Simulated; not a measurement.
An input:

```yaml
crystal:
  lattice:
    - [0.0, 2.9245191239, 2.9245191239]
    - [2.9245191239, 0.0, 2.9245191239]
    - [2.9245191239, 2.9245191239, 0.0]
  atoms:
    - { symbol: Pd, position: [0.125, 0.125, 0.125], spin: -0.424 }
    - { symbol: Pd, position: [0.875, 0.875, 0.875], spin: -0.424 }
hamiltonian:
  xc: blyp
  pseudopotentials:
    kind: paw
    paw:
      Pd: "pseudopotentials/Pd.paw"
basis:
  ecutwfc: 420
  fft_grid_basis: typed
kpoints:
  mp_grid: { grid: [10, 10, 10], shift: [0, 0, 0] }
magnetization:
  spin_polarized: true
scf:
  occupations: { method: fermi_dirac, width: 0.05 }
  lower_state_search: "off"
output:
  stress: true
```

Output

```
Engine: dft, aarch64-unknown-linux-gnu
Pseudopotentials: kind: paw
Pseudopotential: Pd, paw, valence charge 18, recommended cutoff 420 eV (normal) 
Functional definition: BLYP
  parameter beta = 0.0042
  parameter a = 0.04918
  parameter b = 0.132
  parameter c = 0.2533
  parameter d = 0.349
  exchange = b88_x(beta = beta)
  correlation = lyp_c(a = a, b = b, c = c, d = d)
Crystal: 2 atoms, lattice volume = 50.026 Å³
Basis set: ecut = 420 eV, 941 PW (Γ), exchange–correlation on 60×60×60 points (8 copies of the dense FFT grid, shifted against one another)
Bands: 23, of which v1, the nominal top of the filled ones, is band 18 counted from 1 (17 counted from 0)
Symmetry: 48 space group operations
Space group: Fd-3m (ITA 227), of the structure as read, at distance tolerance 3.7e-5 Å
Magnetic group: BNS 227.128 (UNI 1630), of the structure as read, at distance tolerance 3.7e-5 Å
k-points: 47 of 1000
Non-local potential: Pd, projectors of the file, l = 0: 2, l = 1: 2, l = 2: 2, l = 3: 1
PAW form: soft (Blöchl's): semilocal exchange-correlation on the pseudo side does not see the compensation charge
PAW frozen core: Pd, regenerated for the run's functional, and the local potential with it (the file was generated under x = pbe(κ = 0.804, μ = 0.2195149727645171), c = pbe(β = 0.06672455060314922))
PAW one-centre angular grid: Pd, 590 points (default); XC on 64 Gauss nodes
Initial density: superposition of atomic densities (chi_scale 0.1, normalization cell)
Starting moments: Σ|m| = 0.848 μB on 2 of 2 sites
Initial wavefunctions: pseudopotential atomic-orbital guess
Functional: x = b88, c = lyp
SCF iter   1: F=—  HF=-13975.767732 eV  |F-HF|=—  |Δ(HF+E_count)|=         —  Δρ=6.40e-2 (↑6.40e-2 ↓6.30e-2)  dr2=9.83e0  dr2_m=4.30e-3  M=-0.863 μB ∫|m|=0.875 μB  β_m=1.00  ethr=3.10e-3  ⟨swp⟩=5.8  Hψ=9106  notcnv=0
SCF iter   2: F=—  HF=-13974.104573 eV  |F-HF|=—  |Δ(HF+E_count)|=    1.66e0  Δρ=3.19e-2 (↑3.19e-2 ↓2.56e-2)  dr2=2.11e0  dr2_m=6.53e-3  M=-0.986 μB ∫|m|=1.006 μB  β_m=1.00  ethr=3.10e-3  ⟨swp⟩=2.2  Hψ=4308  notcnv=0
SCF iter   3: F=—  HF=-13973.653000 eV  |F-HF|=—  |Δ(HF+E_count)|=   4.52e-1  Δρ=1.04e-2 (↑1.04e-2 ↓1.00e-2)  dr2=1.03e-1  dr2_m=1.01e-3  M=-0.910 μB ∫|m|=0.945 μB  β_m=0.30  ethr=3.10e-3  ⟨swp⟩=2.2  Hψ=3751  notcnv=0
SCF iter   4: F=—  HF=-13973.634244 eV  |F-HF|=—  |Δ(HF+E_count)|=   1.88e-2  Δρ=2.05e-3 (↑1.82e-3 ↓2.05e-3)  dr2=1.39e-3  dr2_m=1.02e-3  M=-0.891 μB ∫|m|=0.927 μB  β_m=0.30  ethr=2.85e-4  ⟨swp⟩=2.1  Hψ=4650  notcnv=0  defer=5
SCF iter   5: F=—  HF=-13973.634340 eV  |F-HF|=—  |Δ(HF+E_count)|=   9.68e-5  Δρ=1.40e-3 (↑1.40e-3 ↓1.15e-3)  dr2=4.06e-4  dr2_m=5.46e-4  M=-0.889 μB ∫|m|=0.925 μB  β_m=0.30  ethr=3.87e-6  ⟨swp⟩=2.1  Hψ=3888  notcnv=0  defer=5
SCF iter   6: F=—  HF=-13973.635456 eV  |F-HF|=—  |Δ(HF+E_count)|=   1.12e-3  Δρ=8.27e-4 (↑8.27e-4 ↓7.85e-4)  dr2=2.92e-6  dr2_m=2.96e-4  M=-0.887 μB ∫|m|=0.924 μB  β_m=0.30  ethr=1.13e-6  ⟨swp⟩=2.1  Hψ=3591  notcnv=0  defer=5
SCF iter   7: F=—  HF=-13973.635613 eV  |F-HF|=—  |Δ(HF+E_count)|=   1.57e-4  Δρ=6.12e-4 (↑6.12e-4 ↓5.99e-4)  dr2=5.11e-7  dr2_m=1.68e-4  M=-0.885 μB ∫|m|=0.923 μB  β_m=0.30  ethr=8.12e-9  ⟨swp⟩=2.0  Hψ=3779  notcnv=0  defer=5
Mixer restart at iter 7: flushing history
spin-set hold released at iteration 7 (site moments contracting): the magnetisation degrees of freedom join the quasi-Newton model from the next iteration; the mixer history was flushed
SCF iter   8: F=—  HF=-13973.635694 eV  |F-HF|=—  |Δ(HF+E_count)|=   8.02e-5  Δρ=4.63e-4 (↑4.63e-4 ↓4.53e-4)  dr2=2.51e-7  dr2_m=9.61e-5  M=-0.884 μB ∫|m|=0.921 μB  β_m=0.65  ethr=1.42e-9  ⟨swp⟩=2.0  Hψ=3873  notcnv=0  defer=5
SCF iter   9: F=—  HF=-13973.635883 eV  |F-HF|=—  |Δ(HF+E_count)|=   1.89e-4  Δρ=5.47e-5 (↑5.47e-5 ↓3.69e-5)  dr2=1.68e-7  dr2_m=9.47e-7  M=-0.880 μB ∫|m|=0.918 μB  β_m=0.82  ethr=6.96e-10  ⟨swp⟩=3.4  Hψ=4632  notcnv=0  defer=5
SCF iter  10: F=—  HF=-13973.635884 eV  |F-HF|=—  |Δ(HF+E_count)|=   1.11e-6  Δρ=3.90e-5 (↑1.94e-5 ↓3.90e-5)  dr2=1.80e-6  dr2_m=4.73e-8  M=-0.879 μB ∫|m|=0.917 μB  β_m=0.82  ethr=4.66e-10  ⟨swp⟩=2.4  Hψ=4137  notcnv=0  defer=5
SCF iter  11: F=—  HF=-13973.635884 eV  |F-HF|=—  |Δ(HF+E_count)|=   2.77e-7  Δρ=2.47e-5 (↑2.47e-5 ↓7.67e-6)  dr2=5.42e-7  dr2_m=3.74e-8  M=-0.879 μB ∫|m|=0.917 μB  β_m=0.66  ethr=4.66e-10  ⟨swp⟩=2.2  Hψ=3955  notcnv=0  defer=5
iter 12 did not close the SCF: its close was put off for a magnetic moment that had not settled (scf_convergence_deferred on its scf_iter line)
SCF iter  12: F=-13973.635884 eV  HF=-13973.635884 eV  |F-HF|=6.05e-8  |Δ(HF+E_count)|=   9.66e-8  Δρ=9.88e-6 (↑9.88e-6 ↓2.08e-6)  dr2=7.20e-8  dr2_m=8.08e-9  M=-0.879 μB ∫|m|=0.916 μB  β_m=0.83  ethr=2.78e-10  ⟨swp⟩=2.1  Hψ=7183  notcnv=0
SCF iter  13: F=-13973.635884 eV  HF=-13973.635884 eV  |F-HF|=1.98e-9  |Δ(HF+E_count)|=   1.21e-8  Δρ=1.78e-6 (↑1.78e-6 ↓4.50e-7)  dr2=2.32e-9  dr2_m=2.46e-10  M=-0.879 μB ∫|m|=0.916 μB  ethr=2.00e-10  ⟨swp⟩=2.0  Hψ=6580  notcnv=0
SCF 1 converged in 13 iterations: F = -13973.635884 eV  dr2 = 2.32e-9
SCF converged after 13 iterations
Magnetization: -0.8791 μB (17.5604 up, 18.4396 down)
Absolute magnetization: 0.9164 μB (∫|ρ↑−ρ↓|, with the PAW one-centre terms)
Spin contamination: 0.0033 ħ² per cell (⟨S²⟩ above its minimum at these occupations)
Per-site moments (μB) at R_I (Å): [(-0.43026418576268743, 1.044741990249709), (-0.43026418576268716, 1.044741990249709)]
Free energy (F): -13973.635884 eV
Harris-Foulkes:  -13973.635884 eV  (|F-HF|=1.98e-9)
Internal energy: -13973.598277 eV  (E = F + TS)
E sigma→0 (E₀):  -13973.617080 eV
Entropy (-TS):   -0.037607 eV (-18.803 meV/atom)
Fermi energy:    10.068196 eV
--- Per-component energies (eV) ---
  E_band       = -611.217020
  E_kinetic    = 1027.979124
  E_local      = -5538.881563  (includes V_loc(G=0)·N_el)
  E_nonlocal   = 432.980510
  E_hartree    = 2267.930324
  E_xc         = -329.701858
  E_vxc        = -412.321633  (∫ρ·V_xc dr)
  E_paw        = -7537.299594  (= ΣΔE_a)
  E_vpaw       = -656.829998  (= ΣTr[D̂ρ^β])
  E_aug_tail   = 0.000379  (compensation charges beyond the density's cutoff)
  E_ewald      = -4296.779254
  E_core_change = 0.173656  (= ΣΔE_core)
  E_smearing   = -0.037607  (= −TS)
  E_closure    = 0.000000  (closes the sum)
  Σ components = -13973.635884   (vs F -13973.635884, Δ=0.00e0)
--- Stress (GPa, compression-positive) ---
        2.595344       0.000000       0.000000
        0.000000       2.595344       0.000000
       -0.000000       0.000000       2.595344
  P = ⅓ Tr σ = 2.5953 GPa (25.953 kbar)
```

The BLYP equation of state behind this (2 atoms in its input) needed 3.8 s of wall time on 2 threads (processor not recorded). The program was a development build.
